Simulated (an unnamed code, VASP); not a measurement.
**Cross-check of Si72O143 (V_O (F centre)) between VASP and the unnamed code**

Wanted: the spread between two codes on one cell, functional and k mesh. The cell is taken from a series of runs on this material, whose earlier steps may have relaxed, scaled, displaced or heated it; both programs get it as it stands.

Main program and level: unnamed code; plane waves, with VASP 6.6.1 beside it; PBE.

## (1) The starting structure

The cell holds 215 atoms: 72 Si and 143 O. Cell: a = 14.908 Å, b = 14.908 Å, c = 15.063 Å, α = 70.3°, β = 70.3°, γ = 71.4°. It derives from SiO2 (SiO2 (P3_121)). Nearest the centre at fractional (0.488, 0.409, 0.479): Si45 at 1.84 Å, Si65 at 2.02 Å, O160 at 2.71 Å, O164 at 2.78 Å, O192 at 2.80 Å, O166 at 2.95 Å, O88 at 3.05 Å, O125 at 3.21 Å.

## (2) VASP: single point, PBE

A single point takes one fixed geometry, so differences don't come from the geometry; what else differs is listed under the comparison.

Lines of VASP's logs that name or quote its potential files are left out.

Contents of INCAR:

```
SYSTEM = Si72O143
PREC = Accurate
ENCUT = 520
EDIFF = 1E-06
NELM = 200
ISMEAR = -1
SIGMA = 0.01
LREAL = Auto
ALGO = Normal
GGA = PE
NBANDS = 723
ISPIN = 2
MAGMOM = 0 0 0 0 0 0 0 0 0 0 0 0 0 0 0 0 0 0 0 0 0 0 0 0 0 0 0 0 0 0 0 0 0 0 0 0 0 0 0 0 0 0 0 0 0 0 0 0 0 0 0 0 0 0 0 0 0 0 0 0 0 0 0 0 0 0 0 0 0 0 0 0 0 0 0 0 0 0 0 0 0 0 0 0 0 0 0 0 0 0 0 0 0 0 0 0 0 0 0 0 0 0 0 0 0 0 0 0 0 0 0 0 0 0 0 0 0 0 0 0 0 0 0 0 0 0 0 0 0 0 0 0 0 0 0 0 0 0 0 0 0 0 0 0 0 0 0 0 0 0 0 0 0 0 0 0 0 0 0 0 0 0 0 0 0 0 0 0 0 0 0 0 0 0 0 0 0 0 0 0 0 0 0 0 0 0 0 0 0 0 0 0 0 0 0 0 0 0 0 0 0 0 0 0 0 0 0 0 0 0 0 0 0 0 0
LORBIT = 11
LWAVE = .FALSE.
LCHARG = .FALSE.
ISIF = 2
NUPDOWN = 0
LASPH = .TRUE.
GGA_COMPAT = .FALSE.
```

Contents of POSCAR:

```
Si72O143
1.0
   -5.0210274266      8.6966746091     11.0189520783
   10.0420548533      0.0000000000     11.0189520783
    7.5315411399     13.0450119137      0.0000000000
Si O
72 143
Direct
    0.2110019470      0.4524990238      0.1931755483
    0.4640979189      0.2028105793      0.0176296826
[... 4 atom lines left out ...]
    0.2211950556      0.4553525510      0.5248617856
    0.4680362390      0.1867170359      0.3447657281
[... 5 atom lines left out ...]
    0.4648542419      0.2002624950      0.6874158228
[... 3 atom lines left out ...]
    0.2502675592      0.2516581318      0.6763701998
[... 3 atom lines left out ...]
    0.2870472232      0.5463344882      0.3024618225
[... 3 atom lines left out ...]
    0.4636605377      0.7080193818      0.3584588918
[... 1 atom line left out ...]
    0.2817002789      0.5583699690      0.6405460959
[... 8 atom lines left out ...]
    0.7129446903      0.4527077440      0.1912966287
[... 5 atom lines left out ...]
    0.7153961178      0.4561780365      0.5262464919
[... 1 atom line left out ...]
    0.5364692555      0.2847804639      0.4597670888
[... 2 atom lines left out ...]
    0.7520300788      0.2493449683      0.3423352915
[... 2 atom lines left out ...]
    0.5353520966      0.2959757402      0.7974235562
[... 2 atom lines left out ...]
    0.7497258082      0.2510338209      0.6745465354
[... 3 atom lines left out ...]
    0.7819126743      0.5482979377      0.3030759771
    0.4996029741      0.4959975883      0.1723426513
[... 5 atom lines left out ...]
    0.4938698685      0.5187817187      0.5255482708
[... 14 atom lines left out ...]
    0.4863931680      0.4020111634      0.1495227705
[... 5 atom lines left out ...]
    0.2649607834      0.3435572452      0.5805631933
[... 1 atom line left out ...]
    0.5117318001      0.2548262922      0.3764034293
[... 4 atom lines left out ...]
    0.2683215594      0.4674111132      0.4083785865
[... 1 atom line left out ...]
    0.3484194826      0.2139711344      0.3784414290
[... 3 atom lines left out ...]
    0.4940060348      0.2818686606      0.7164585954
[... 3 atom lines left out ...]
    0.4865213656      0.4060605763      0.8121981030
[... 1 atom line left out ...]
    0.2590197715      0.4721571504      0.7406121266
[... 1 atom line left out ...]
    0.3458891982      0.2165381355      0.7195313542
[... 5 atom lines left out ...]
    0.4046547013      0.5311730626      0.2560933861
    0.2397410470      0.6574391056      0.3141740778
[... 7 atom lines left out ...]
    0.2522211456      0.5334989757      0.5569528202
[... 2 atom lines left out ...]
    0.3994497589      0.5651677021      0.6080461208
[... 5 atom lines left out ...]
    0.3460558629      0.7195258552      0.3836064674
[... 13 atom lines left out ...]
    0.7604535771      0.3424918958      0.2471904339
[... 4 atom lines left out ...]
    0.7423104760      0.1593223278      0.3105811421
[... 3 atom lines left out ...]
    0.5953144013      0.4667994984      0.2138099923
[... 2 atom lines left out ...]
    0.7588858251      0.3426795060      0.5779067117
[... 2 atom lines left out ...]
    0.6567233099      0.2748087057      0.4313346054
[... 1 atom line left out ...]
    0.7395805527      0.1593104920      0.6461117904
[... 1 atom line left out ...]
    0.5070695911      0.2105149730      0.5697224638
    0.7548430554      0.4706619264      0.4086723461
    0.5950218632      0.4821776401      0.5629486773
    0.8483883559      0.2193149786      0.3831505593
    0.5127402509      0.0901069067      0.7437224983
[... 3 atom lines left out ...]
    0.6540591651      0.2809919872      0.7603551585
[... 9 atom lines left out ...]
    0.7338570344      0.5331587012      0.2284259147
[... 5 atom lines left out ...]
    0.5121460319      0.7210522616      0.2421057476
[... 3 atom lines left out ...]
    0.5147304964      0.5999631035      0.4181579585
[... 22 atom lines left out ...]
    0.8463828796      0.7247897520      0.7160858148
```

Contents of KPOINTS:

```
Automatic mesh
0
Gamma
1 1 1
0 0 0
```

PAW data sets: Si and O (PBE family, release 64).

The run is started by

```sh
$ export OMP_NUM_THREADS=3
$ mpirun -np 1 vasp_gam
```

Numbers of over 12 decimals in the logs are rounded to 6 here.

The program printed:

```text
[banner, memory and clock lines left out]
running    1 mpi-ranks, on    1 nodes
[...]
Offloading initialized ...    1 GPUs detected
[...]
LDA part: xc-table for (Slater+PW92), standard interpolation
 POSCAR, INCAR and KPOINTS ok, starting setup
[...]
entering main loop
       N       E                     dE             d eps       ncg     rms          rms(c)
DAV:   1     0.105905803901E+05    0.10591E+05   -0.68180E+05  2972   0.155E+03
DAV:   2    -0.975443957666E+03   -0.11566E+05   -0.11239E+05  3538   0.380E+02
DAV:   3    -0.189951735844E+04   -0.92407E+03   -0.91878E+03  3440   0.114E+02
DAV:   4    -0.191828923566E+04   -0.18772E+02   -0.18690E+02  3464   0.176E+01
[...]
DAV:  15    -0.169459302496E+04   -0.40270E-04   -0.28180E-05  3256   0.766E-03    0.157E-02
DAV:  16    -0.169459303291E+04   -0.79498E-05   -0.10186E-05  3184   0.529E-03    0.337E-03
DAV:  17    -0.169459303306E+04   -0.15360E-06   -0.18784E-06  2352   0.242E-03
   1 F= -.16945930E+04 E0= -.16945930E+04  d E =-.520513E-14  mag=     0.0000
```

Parts of OUTCAR (step 2):

```text
 magnetization (x)
# of ion       s       p       d       tot
------------------------------------------
    1        0.000   0.000   0.000   0.000
    2       -0.000  -0.000   0.000  -0.000
    3        0.000  -0.000   0.000  -0.000
    4        0.000   0.000   0.000   0.000
    5       -0.000  -0.000   0.000  -0.000
    6       -0.000  -0.000   0.000  -0.000
    7       -0.000   0.000   0.000  -0.000
    8       -0.000  -0.000   0.000  -0.000
    9       -0.000  -0.000   0.000  -0.000
   10       -0.000  -0.000   0.000  -0.000
   11       -0.000   0.000   0.000  -0.000
   12        0.000   0.000   0.000   0.000
   13       -0.000  -0.000   0.000  -0.000
[...]
--------------------------------------------------
tot         -0.000   0.000   0.000   0.000

[... 2 further parts left out ...]
[key lines of the parts left out:]
E-fermi :   3.4010
```

The run ends at a pressure of -0.32 GPa, with forces up to 1.7 eV/Å.

[end of part 1 of 2]

[Lines on the potential files, build, host, timing and source positions are cut from VASP's logs without a mark.]

[Logs are printed without paths, hosts, clocks, repeated set-up lines and the standing remarks that a program may print on its own settings, such as how far it seeks lower states.]

[Hosts, paths, dates, database ids (printed as entryN), source tags and the programs' standing remarks are cut or masked in the printed files.]

[VASP runs that did not converge can be left out without a line of their own.]
